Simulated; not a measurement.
**Energy ranking of ScInS3 structures**

The calculation used an electronic-structure code, DFT PBE, scalar-relativistic, plane waves, PAW. Settings: cutoff 420 eV, Γ-centred meshes spaced at most about 0.3 Å⁻¹, and about 0.25 Å⁻¹ or finer for metals (2π included), Gaussian smearing. No spin polarisation.

Energies over the elements count from the elements' standard structures at the same level, with no fitted energy shifts.

These are static total energies at zero pressure. Larger cells and other orderings weren't all tried, so the list isn't exhaustive. No dispersion correction is applied, so the spacing and binding between layers, chains or molecules are poorly described (Immm), and this can change margins and order among such cells. The zero gap of P4mm, R32, Pm-3m at 24.7 Å³/atom, Immm, Pm-3m at 24.1 Å³/atom may come from the functional, which often closes small gaps. The reference form of S is held partly by dispersion forces, which this level lacks.

Invented guesses were relaxed alike, and ends that match in structure were merged. ΔE counts from the first row. Coordination counts S atoms around In and Sc (those within 1.25 times the shortest such distance or 1.15 times the sum of covalent radii, 1.27 where that leaves under three; a plus sign parts nearer from farther groups; the shortest distance is added where it exceeds 1.18 times the sum of covalent radii; a slash parts the counts of unlike sites). The ends were matched against large subsets of the Crystallography Open Database and the Materials Project, so a missing match doesn't prove that a structure is unreported.

```
#                                        reached from               type and space group  atoms  Å³/atom             coordination  ΔE (meV/atom)  gap on mesh (eV)  in databases
1  a relaxed cell, shaken at random and relaxed again                         Pm (No. 6)     10     24.1  Sc 6, In 5/6 from 2.9 Å              0              0.00      no match
2                                 CeSiPt3 type (P4mm)                      P4mm (No. 99)      5     25.7               Sc 4, In 5            129              0.00      no match
3                                  CsPbCl3 type (R32)                      R32 (No. 155)      5     25.1               Sc 3, In 6            259              0.00      no match
4                                 Ca3GeO type (Pm-3m)  cubic perovskite, Pm-3m (No. 221)      5     24.7   Sc 6, In 12 from 3.5 Å            357              0.00      no match
5                                         random cell                      Immm (No. 71)      5     43.3             Sc 4, In 2+2            618              0.00      no match
6                                         random cell                   P6/mmm (No. 191)      5     29.0   Sc 6, In 12 from 4.0 Å            733              0.00      no match
7                     perovskite family, tilts a0a0a0  cubic perovskite, Pm-3m (No. 221)      5     24.1   Sc 12 from 3.5 Å, In 6            821              0.00      no match
```

The lowest: Space group Pm (No. 6), monoclinic, a = 4.703 Å, b = 5.228 Å, c = 9.988 Å, β = 100.5°. Sc on its first site has 6 S at 2.47–2.73 Å; around Sc on its second site lie 2 S at 2.41–2.44 Å and 4 S at 2.61–2.74 Å; In on its first site has 5 S at 2.51–2.75 Å; around In on its second site lie 4 S at 2.93–3.21 Å and 2 S at 3.41 Å; S on its first site is surrounded by 1 S at 2.11 Å, 2 Sc at 2.58–2.74 Å, 1 S at 2.89 Å and 2 In at 3.41 Å; 5 more sites not described. Its energy over the elements is −0.98 eV/atom. It lies below the elements, which doesn't yet make it stable against other compounds or structures. An observed structure of this formula, if there is one, may be missing.

```
CELL_PARAMETERS angstrom
4.70280 0.00000 0.00000
0.00000 5.22753 0.00000
-1.82672 0.00000 9.81910
ATOMIC_POSITIONS crystal
Sc 0.73828 0.50000 0.23056
Sc 0.21304 0.50000 0.75371
In 0.19734 0.00000 0.02323
In 0.62026 0.00000 0.55702
S 0.02398 0.50000 0.47753
S 0.30549 0.50000 0.01965
S 0.26395 0.50000 0.31831
S 0.68538 0.50000 0.69208
S 0.76350 0.00000 0.15629
S 0.18877 0.00000 0.77161
```

The second: Space group P4mm (No. 99), tetragonal, a = 4.511 Å, c = 6.314 Å. Around Sc lie 4 S at 2.59 Å; around In lie 1 S at 2.40 Å and 4 S at 2.59 Å; S on a site of symmetry 2mm has 2 Sc at 2.59 Å and 2 In at 2.59 Å; S on a site of symmetry 4mm has 1 In at 2.40 Å. Counting S atoms around In and Sc, the first has Sc 6, In 5/6 from 2.9 Å and the second has Sc 4, In 5. The first holds S–S pairs (shortest 2.11 Å); in the second the shortest S–S distance is 3.19 Å. Shaken at random and relaxed again, row 4 falls into row 1, 0.36 eV/atom lower, so it is a saddle point or a shallow minimum. Cells without such a test can be saddle points. Some candidate types were left out of the draw beforehand, so a known form may be missing.
